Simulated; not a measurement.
The cell is In4SbN3 as one 8-atom ordering (P-4m2) on the zincblende lattice; cell and atoms were relaxed with r2SCAN. It is tetragonal, P-4m2 (No. 115); a = 3.696 Å, c = 11.424 Å in the conventional setting, 19.51 Å³ an atom. N has 4 In at 2.18–2.21 Å; In has 4 N at 2.19–2.21 Å; N has 4 In at 2.19 Å; In has 2 N at 2.18 Å and 2 Sb at 2.85 Å; Sb has 4 In at 2.85 Å.

The questions ask for values computed with an electronic-structure code on this geometry. Note: simulated data, non-magnetic, for a generated structure that need not be the stable one.

(1) What gap does PBE give, and where are the band edges?

(2) How does the gap change from PBE to PBE+SOC (8×8×2)?

(3) Estimate the gap with r2SCAN on 8×8×2.

(4) What do these levels agree on?

Results:

(1) PBE gives no gap: the lowest nominally empty band dips 0.77 eV below the top of the last filled one (its bottom at Z–R (0.25 of the way from Z), the top at Γ), so the cell is a metal or semimetal at this level.

(2) PBE+SOC gives no gap: the lowest nominally empty band dips 0.55 eV below the top of the last filled one (its bottom at Z–R (0.25 of the way from Z), the top at Γ), so the cell is a metal or semimetal at this level.

(3) r2SCAN gives no gap: the lowest nominally empty band dips 0.78 eV below the top of the last filled one (its bottom at M–Γ (0.75 of the way from M), the top at Γ), so the cell is a metal or semimetal at this level.

(4) No level opens a gap, but no hybrid is among them, and semilocal functionals can close a real gap.

Only the levels marked +SOC include spin-orbit coupling.

Cost: 5 timed runs behind this (inputs of 8 atoms) took 16 to 66 s of wall time each (median 36 s), on 4 threads of Arm Neoverse V2. Of these: PBE band structure, 16 s; r2SCAN single point, 17 s; r2SCAN relaxation, 36 s; PBE relaxation, 40 s. Launch command: `dft run input.yaml --threads 4 --pin off --max-ram 6451MiB --backend cpu --events-out ev --progress --plain --runs-dir out`. The times give a sense of scale, and aren't a controlled comparison. The hosts were shared, and the program was a development build.
